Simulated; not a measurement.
## Relaxing an invented ZnSnN2 structure

Computed with DFT PBE, scalar-relativistic, plane waves, PAW. Cutoff 420 eV, Gaussian smearing, Γ-centred meshes. Cell and atoms relax first on a coarse mesh, the cell is then made exact in the group found at 0.06 to 0.08 Å, and last on a converged mesh; the steps can't lower the symmetry of their start. No spin polarisation.

Recipe of this trial structure of ZnSnN2: species swapped into a database cell of CsBiSe2 (P3m1, No. 156), with Zn on the Cs sites, Sn on the Bi sites and N on the Se sites. Its size is a rough estimate.

Space group P3m1 (No. 156). a = 3.380 Å, b = 3.380 Å, c = 6.973 Å, α = 90.00°, β = 90.00°, γ = 120.00°
| atom | site | symmetry | x | y | z |
| --- | --- | --- | --- | --- | --- |
| Zn | 1a | 3m. | 0.0000 | 0.0000 | 0.4226 |
| Sn | 1b | 3m. | 0.3333 | 0.6667 | 0.9757 |
| N | 1c | 3m. | 0.6667 | 0.3333 | 0.1616 |
| N | 1a | 3m. | 0.0000 | 0.0000 | 0.8061 |

Formation energies are uncorrected and refer to the elements' standard structures at the same level (N₂ as a molecule). The references include grey tin.

Q: What does it relax into?

A: The symmetry stays P3m1 (No. 156). The volume per atom shrinks by 27.0 %, from 17.2 to 12.6 Å³. The shortest distance goes from 2.28 Å (Sn–N) to 1.95 Å (Zn–N). The ratio c/a of the conventional cell changes by a factor of 0.81. Conventional cell: a = 3.270 Å, c = 5.442 Å. Zn has 1 N at 1.95 Å and 3 N at 2.17 Å; around Sn lie 3 N at 2.14 Å and 3 N at 2.36 Å; around N on its first site lie 3 Zn at 2.17 Å and 3 Sn at 2.36 Å; N on its second site is surrounded by 1 Zn at 1.95 Å and 3 Sn at 2.14 Å.

```
Zn Sn N
1.0
     3.26988    0.00000    0.00000
    -1.63494    2.83180    0.00000
     0.00000    0.00000    5.44241
Zn Sn N
1 1 2
Direct
  0.00000 0.00000 0.41567
  0.33333 0.66667 0.95895
  0.66667 0.33333 0.21771
  0.00000 0.00000 0.77367
```

Q: How does it come out in energy, and is it a metal?

A:

* Energy over the elements: +0.212 eV/atom
* Gap on the 12×12×8 mesh of the 4-atom cell: 0.40 eV

It can't be a ground state, since the elements alone are lower.

The last run used Gaussian smearing of 0.02 eV. Kohn–Sham gaps at this level usually fall short of measured ones. Small gaps are read on the mesh alone, and bands can cross between its points. Symmetry constrained the relaxation, so the result can be a saddle point. Another cell of the same search, in Pmc2_1, lies 142 meV/atom lower, so this cell isn't the stable form at this level.

Run times: 3 of the runs behind this (PBE cell relaxation; inputs of 4 to 8 atoms) took 28 s to 3.3 min of wall time each, on one thread of Intel Xeon Platinum 8259CL (Skylake/Cascade Lake). Launch command: `dft run input.yaml --threads 1 --pin off --max-ram 2560MiB --backend cpu --events-out ev --progress --plain --runs-dir out`. The hosts were shared, so the times are rough. The program was a development build.
